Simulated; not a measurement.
Computed with DFT PBE, scalar-relativistic, plane waves, PAW. All cells share a 420 eV cutoff and Γ-centred k meshes spaced about 0.3 Å⁻¹ or finer (0.25 for metals, 2π included). No spin polarisation.

These are static total energies at zero pressure.

Two forms of Zr3H were relaxed alike.

1. Space group P6_3/mmc (No. 194), hexagonal, a = 3.222 Å, c = 15.875 Å. Around Zr on a site of symmetry 3m lie 3 H at 2.31 Å and 12 Zr at 3.20–3.30 Å; Zr on a site of symmetry -6m2 is surrounded by 12 Zr at 3.20–3.22 Å; H has 6 Zr at 2.31 Å.

2. Space group P6_322 (No. 182), hexagonal, a = 5.616 Å, c = 5.236 Å. Around Zr lie 2 H at 2.29 Å and 12 Zr at 3.21–3.26 Å; around H lie 6 Zr at 2.29 Å.

Problem. Which is lower in energy, and by how much?

Solution. They are level within the accuracy (2 meV/atom apart, with cell 2 the lower in these runs). Cell 1 has space group P6_3/mmc (No. 194), 17.8 Å³/atom and no gap on its mesh; cell 2 has space group P6_322 (No. 182), 17.9 Å³/atom and no gap. Both come from trial cells of a structure search, whose lowest cell (Cmc2_1, 18.3 Å³/atom) lies 37 meV/atom below the lower of the two.

For metals, differences of a few meV/atom aren't resolved. With hydrogen, zero-point motion can shift such differences by 10 meV/atom or more. Trial moments fell under 0.15 μB along the way in P6_3/mmc and P6_322; another start might hold them. With atoms moved at random, cell 2 (by 14 meV/atom) fell into a lower structure. Cell 1 had no clear such test and can be a saddle point. Some types were kept out of the candidates beforehand, so the set may lack a known form.

Wall time of the runs with 8 atoms in the input, where recorded: PBE single point (2 runs), 6.6 to 25 s each; PBE cell relaxation (3 runs), 33 s to 2.2 min each. They ran on one thread of Intel Xeon 6975P-C (Granite Rapids). Launch command: `dft run input.yaml --threads 1 --pin off --max-ram 2560MiB --backend cpu --events-out ev --progress --plain --runs-dir out`. The times give a sense of scale, and aren't a controlled comparison. The hosts were shared, so the times are rough. The program was a development build.
